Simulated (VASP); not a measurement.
Wanted: the native input for a VASP 6.6.1 run.

| Item | Value |
| --- | --- |
| Task | electrostatic potential |
| Functional | PBE |
| Potentials or basis | VASP PAW PBE potentials, release 64 (Al, N, Ga_d) |
| Cutoff | 520 eV |
| k mesh | 7 × 4 × 2 |
| Occupations | gaussian, width 0.05 eV |
| Spin | no spin polarisation |
| Further INCAR settings | ALGO = Normal; EDIFF = 1e-07 |

The structure of AlGaN2 (an interface model) lies in POSCAR:

```
AlGaN2                                  
1.0
    3.1561577557      0.0000000000      0.0000000000
    0.0000000000      5.1129755643      0.0000000000
    0.0000000000      0.0000000000     11.0208575556
  Al              N               Ga            
     4     8     4
Direct
     0.0000000000000000    0.0021017109055677    0.1623270832402143
     0.5000000000000000    0.0019554311444236    0.4055874403966885
     0.5000000000000000    0.5019554311444234    0.0811108178033120
     0.0000000000000000    0.5021017109055678    0.3243711749597863
     0.0000000000000000    0.6251859982365280    0.1608339172904686
     0.5000000000000000    0.6265255104802787    0.4028336449776149
     0.5000000000000000    0.1265255104802789    0.0838646132223856
     0.0000000000000000    0.1251859982365279    0.3258643409095319
     0.0000000000000000    0.6176512920764398    0.6599606432090679
     0.5000000000000000    0.6161792786691220    0.9176960820383788
     0.5000000000000000    0.1161792786691221    0.5690021761616217
     0.0000000000000000    0.1176512920764399    0.8267376149909327
     0.0000000000000000    0.9993071055065583    0.6578544013703496
     0.5000000000000000    0.9990936729810810    0.9145886185015880
     0.5000000000000000    0.4990936729810811    0.5721096396984126
     0.0000000000000000    0.4993071055065585    0.8288438568296510
```

The input as run:

INCAR

```
PREC = Accurate ; ENCUT = 520
EDIFF = 1E-7 ; ISMEAR = 0
SIGMA = 0.05 ; LREAL = F
LASPH = T ; NELM = 80
ALGO = Normal ; ISIF = 2
LWAVE = F ; LCHARG = T
GGA = PE ; LVHAR = T
KPAR = 8
```

KPOINTS

```
regular mesh
0
Gamma
  7 4 2
```

Potentials or basis: VASP PAW PBE potentials, release 64 (Al, N, Ga_d).

Command:

```sh
$ cat potpaw_PBE.64/Al/POTCAR potpaw_PBE.64/N/POTCAR potpaw_PBE.64/Ga_d/POTCAR > POTCAR
$ mpirun -np 8 vasp_std > vasp.out
```

It gave:

* Pressure: 1.2 GPa
* Largest force: 0.020 eV/Å
* Band gap on the k mesh: 2.63 eV, direct

Run time: 49 s on 8 MPI ranks on Intel(R) Xeon(R) Platinum 8559C (Emerald Rapids), with other jobs on the host, peak memory 0.43 GiB a rank.
